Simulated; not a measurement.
PbI: reading a single point

```yaml
crystal:
  lattice:
    - [3.34541, 3.17231, 0.00000]
    - [3.34541, -3.17231, 0.00000]
    - [1.15138, 0.00000, -18.54861]
  atoms:
    - { symbol: Pb, position: [0.72130, 0.72130, 0.59435] }
    - { symbol: Pb, position: [0.27870, 0.27870, 0.40565] }
    - { symbol: I, position: [0.23790, 0.23790, 0.56550] }
    - { symbol: I, position: [0.76210, 0.76210, 0.43450] }
```

Level: r2SCAN, no spin polarisation; 500 eV; 7×7×2 Γ-centred mesh; fermi-dirac occupations (width 0.1 eV); the program, fixed geometry.

Electronic structure: It is a metal, with about 3.5 states/eV a cell as the mean within 0.25 eV of the Fermi level, mostly Pb p (83 %).
Formation energy: 0.12 eV an atom against the elements' usual phases (free molecules for gases, crystals otherwise, with no correction for O₂ or N₂), so at this geometry it isn't bound against them. Relaxing would lower it.
Stress: The pressure is 1.5 GPa (compression positive), so with the atoms held at these fractions the cell would first expand; the forces are large, so a full relaxation may end otherwise. The principal stresses 0.8, 1.4, 2.3 GPa differ, so its shape would change too.
Forces: The largest is on Pb1 (and as large on other atoms): 1.00 eV/Å, components (0.12, 0.00, -1.00). It makes 172° with the line to a nearest neighbour, I4 at 2.97 Å, pointing away from it.
Contacts: Pb–I at 2.97 Å: least valence density 0.30 e/Å³ and ELF 0.35 there. These are pseudo-fields; inside the PAW spheres they differ from the all-electron ones.

Origin: a known structure type with other elements, at an estimated volume, so it need not be a known compound. Caveats: the exchange-correlation potential is rough where the density is thin.

The run behind this (4 atoms in its input) needed 2.9 min on one thread (processor not recorded). The program was a development build.
